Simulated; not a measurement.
What a trial cell of YGe relaxes into

Method: DFT PBE, scalar-relativistic, plane waves, PAW. Cutoff 420 eV, Γ-centred k mesh, Gaussian smearing, no spin polarisation in the final step.

YGe was placed on the CuAu (L1_0) structure type (P4/mmm, No. 123), with Y in place of Cu, Ge in place of Au, at a guessed volume.

```xyz
2
Lattice="3.2859 0.0000 0.0000 0.0000 3.2859 0.0000 0.0000 0.0000 4.3068" Properties=species:S:1:pos:R:3 pbc="T T T"
Y     1.6429    1.6429    2.1534
Ge    0.0000    0.0000    0.0000
```

Cell and atoms relax at zero pressure; the relaxation can't lower the symmetry of the start.

Formation energies are uncorrected and refer to the elements' standard structures at the same level.

Question: What does it relax into?

Answer: It keeps P4/mmm (No. 123). The result has the CuAu (L1_0) structure. Conventional cell: a = 3.363 Å, c = 4.018 Å. Y is coordinated by 8 Ge at 3.11 Å and 4 Y at 3.36 Å; Ge is coordinated by 8 Y at 3.11 Å and 4 Ge at 3.36 Å.

```
Y Ge
1.0
     3.36342    0.00000    0.00000
     0.00000    3.36342    0.00000
     0.00000    0.00000    4.01788
Y Ge
1 1
Direct
  0.50000 0.50000 0.50000
  0.00000 0.00000 0.00000
```

Question: What are its volume, energy, density and gap?

Answer: The volume per atom is 22.73 Å³ and the density is 5.90 g/cm³. The energy over the elements is -0.66 eV/atom and the gap on the 16×16×14 mesh is 0 eV (a metal).

The final run used a 16×16×14 mesh on its 2-atom cell and 0.10 eV smearing. The k mesh leaves about 4 meV/atom of noise in metals. Symmetry constrained the relaxation, so the result can be a saddle point.

Cost: 2 runs of about 1.3 core-minutes in all, on Arm Neoverse V2 (shared hosts).